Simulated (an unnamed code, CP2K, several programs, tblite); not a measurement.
Energy against volume for TlCaCl3 (cubic perovskite), at fixed shape and fractional coordinates, computed by several methods (PBE and r2SCAN, where shown, with plane waves in the unnamed code); the cell shown is that of r2SCAN. The symmetry is Pm-3m (No. 221, cubic); a = 5.335 Å in the conventional setting, 30.37 Å³ an atom. Around Tl lie 12 Cl at 3.77 Å; around Ca lie 6 Cl at 2.67 Å; around Cl lie 2 Ca at 2.67 Å and 4 Tl at 3.77 Å. These are computed values for a spin-unpolarised cell that may be hypothetical; none is a measurement. Energies count from each curve's lowest point; fits are third-order Birch-Murnaghan.

```cif
data_structure
_symmetry_space_group_name_H-M 'P 1'
_symmetry_Int_Tables_number 1
_cell_length_a 5.3351
_cell_length_b 5.3351
_cell_length_c 5.3351
_cell_angle_alpha 90.000
_cell_angle_beta 90.000
_cell_angle_gamma 90.000
_cell_volume 151.85
loop_
_atom_site_label
_atom_site_type_symbol
_atom_site_fract_x
_atom_site_fract_y
_atom_site_fract_z
_atom_site_occupancy
Tl1 Tl 0.00000 0.00000 0.00000 1
Ca1 Ca 0.50000 0.50000 0.50000 1
Cl1 Cl 0.50000 0.50000 0.00000 1
Cl2 Cl 0.50000 0.00000 0.50000 1
Cl3 Cl 0.00000 0.50000 0.50000 1
```

light PBE (260 eV, its own mesh), on the shape of the cell shown:
```csv
V (Å³/atom),E (meV/atom)
27.941,31.66
29.156,21.31
30.371,9.69
31.586,0.00
32.800,1.68
34.015,5.90
```
The points scatter about a smooth fit, as a low cutoff and a light mesh can make them, so no fit is quoted.

PBE/SZV (CP2K), on the shape of the cell shown:
```csv
V (Å³/atom),E (meV/atom)
26.726,170.94
28.549,77.25
30.371,24.49
32.193,1.41
34.015,0.00
```
The lowest point is an end point, so the minimum isn't bracketed.

GFN1-xTB (tblite), on the shape of the cell shown, as a cluster of 40 atoms at the zone centre:
```tsv
V (Å³/atom)	E (meV/atom)
26.726	0.00
28.549	41.88
30.371	104.68
32.193	178.78
34.015	256.19
```
The lowest point is an end point, so the minimum isn't bracketed.

r2SCAN, on the shape of its own relaxed cell:
```
V (Å³/atom)  E (meV/atom)
     28.549         11.34
     29.460          2.72
     30.371          0.00
     31.282          2.23
     32.193          8.67
```
V₀ = 30.39 Å³ an atom and B₀ = 29 GPa.

Q: PBE/DZVP (CP2K), on the shape of the cell shown, gives
```csv
V (Å³/atom),E (meV/atom)
26.726,79.51
28.549,26.77
30.371,2.93
32.193,0.00
34.015,12.21
```
What equilibrium volume and bulk modulus follow?

A: V₀ = 31.57 Å³ an atom and B₀ = 26 GPa.

Wall-clock times, where recorded: PBE single point in the unnamed code (6 runs, 5 atoms), 0.93 to 1.3 s each on 2 threads; r2SCAN single point in the unnamed code (5 runs, 5 atoms), 6.5 to 6.7 s each on 2 threads. They ran on Arm Neoverse N1. Each time covers all that its run computed. The hosts were shared with other jobs. The unnamed code was a development build.
